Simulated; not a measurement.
Density of states of a HfTaO$_{4}$ cell (elements on a fluorite lattice, relaxed), per eV and atom, broadened by Gaussian smearing of width 0.1 eV and averaged over bins of 0.2 eV, from 8 eV under the Fermi level at most up to where the solved bands end.

Level of theory: DFT PBE, scalar-relativistic, plane waves, PAW.

Settings: cutoff 420 eV, Γ-centred mesh 7×6×6 on the computed 18-atom cell, Gaussian smearing of 0.10 eV; no spin polarisation.

```xyz
18
Lattice="5.0994 2.4753 -2.2299 2.6684 5.2607 2.7776 5.2695 -2.4871 2.5584" Properties=species:S:1:pos:R:3 pbc="T T T"
O     6.1316    1.3034    1.3816
O     9.1772    3.4238    1.7487
O     5.9731    3.9182   -0.9054
O     3.9052    3.9983    1.4321
O     6.9746    6.3069    1.6934
O     4.3629   -0.7670    1.4097
O     6.8839   -1.1741    1.4557
O     8.6357    0.9189    1.2815
O     6.9440    1.2921   -1.0314
O     3.3501    1.6257    1.7072
O     6.6262    3.7335    1.6704
O     6.5306    1.7220    3.9556
Hf    5.2461   -2.2700    2.4354
Hf    7.5945    0.2588    2.8787
Hf    5.4604    5.2051    0.6539
Ta    8.2849    5.1482    2.6484
Ta    7.7589    2.4470    0.3997
Ta    4.9484    2.5176    2.7018
```

| E − E_F (eV) | total | O 2p | Ta 5d | Hf 5d | O 2s |
| --- | --- | --- | --- | --- | --- |
| -7.95 | 0.857 | 0.611 | 0.111 | 0.094 | 0.008 |
| -7.75 | 0.831 | 0.605 | 0.096 | 0.087 | 0.008 |
| -7.55 | 0.744 | 0.550 | 0.073 | 0.079 | 0.009 |
| -7.35 | 0.710 | 0.533 | 0.068 | 0.069 | 0.009 |
| -7.15 | 0.710 | 0.543 | 0.065 | 0.062 | 0.009 |
| -6.95 | 0.698 | 0.543 | 0.060 | 0.056 | 0.010 |
| -6.75 | 0.704 | 0.557 | 0.058 | 0.051 | 0.009 |
| -6.55 | 0.687 | 0.549 | 0.053 | 0.048 | 0.010 |
| -6.35 | 0.669 | 0.539 | 0.050 | 0.045 | 0.009 |
| -6.15 | 0.670 | 0.543 | 0.050 | 0.044 | 0.009 |
| -5.95 | 0.674 | 0.552 | 0.046 | 0.044 | 0.009 |
| -5.75 | 0.732 | 0.607 | 0.047 | 0.044 | 0.010 |
| -5.55 | 0.729 | 0.611 | 0.046 | 0.042 | 0.008 |
| -5.35 | 0.889 | 0.756 | 0.052 | 0.048 | 0.008 |
| -5.15 | 1.010 | 0.871 | 0.055 | 0.050 | 0.008 |
| -4.95 | 0.978 | 0.857 | 0.048 | 0.043 | 0.007 |
| -4.75 | 1.012 | 0.900 | 0.042 | 0.038 | 0.007 |
| -4.55 | 0.891 | 0.804 | 0.031 | 0.029 | 0.006 |
| -4.35 | 0.781 | 0.714 | 0.026 | 0.021 | 0.004 |
| -4.15 | 0.785 | 0.726 | 0.023 | 0.018 | 0.003 |
| -3.95 | 0.396 | 0.369 | 0.010 | 0.009 | 0.002 |
| -3.75 | 0.387 | 0.357 | 0.009 | 0.012 | 0.002 |
| -3.55 | 0.136 | 0.127 | 0.003 | 0.004 | 0.001 |
| -3.35 | 0.001 | 0.001 | 0.000 | 0.000 | 0.000 |
| -3.15 | 0.000 | 0.000 | 0.000 | 0.000 | 0.000 |
| -2.95 | 0.000 | 0.000 | 0.000 | 0.000 | 0.000 |
| -2.75 | 0.000 | 0.000 | 0.000 | 0.000 | 0.000 |
| -2.55 | 0.000 | 0.000 | 0.000 | 0.000 | 0.000 |
| -2.35 | 0.000 | 0.000 | 0.000 | 0.000 | 0.000 |
| -2.15 | 0.000 | 0.000 | 0.000 | 0.000 | 0.000 |
| -1.95 | 0.000 | 0.000 | 0.000 | 0.000 | 0.000 |
| -1.75 | 0.000 | 0.000 | 0.000 | 0.000 | 0.000 |
| -1.55 | 0.000 | 0.000 | 0.000 | 0.000 | 0.000 |
| -1.35 | 0.000 | 0.000 | 0.000 | 0.000 | 0.000 |
| -1.15 | 0.000 | 0.000 | 0.000 | 0.000 | 0.000 |
| -0.95 | 0.003 | 0.000 | 0.002 | 0.000 | 0.000 |
| -0.75 | 0.118 | 0.017 | 0.090 | 0.005 | 0.001 |
| -0.55 | 0.320 | 0.050 | 0.242 | 0.011 | 0.003 |
| -0.35 | 0.112 | 0.019 | 0.083 | 0.004 | 0.001 |
| -0.15 | 0.166 | 0.023 | 0.126 | 0.010 | 0.001 |
| 0.05 | 0.378 | 0.058 | 0.278 | 0.025 | 0.003 |
| 0.25 | 0.342 | 0.051 | 0.239 | 0.038 | 0.003 |
| 0.45 | 0.212 | 0.034 | 0.141 | 0.029 | 0.002 |
| 0.65 | 0.196 | 0.024 | 0.116 | 0.046 | 0.003 |
| 0.85 | 0.433 | 0.052 | 0.255 | 0.103 | 0.009 |
| 1.05 | 0.469 | 0.052 | 0.264 | 0.125 | 0.010 |
| 1.25 | 0.447 | 0.055 | 0.182 | 0.183 | 0.009 |
| 1.45 | 0.490 | 0.055 | 0.165 | 0.238 | 0.011 |

The columns after the total are the largest Löwdin projections on the valence shells of the potentials, so they needn't add up, and the weight of a shell that a potential lacks goes to other orbitals. The cell has no gap on the mesh.

Spin-orbit coupling is left out, which matters for the bands of heavy elements. Spin polarisation was left out, and a magnetic state may lie lower.

Cost: 2 runs of about 59 core-minutes in all (earlier runs that led there not counted), on Intel Xeon Processor @ 2.50GHz (Skylake/Cascade Lake) (shared hosts).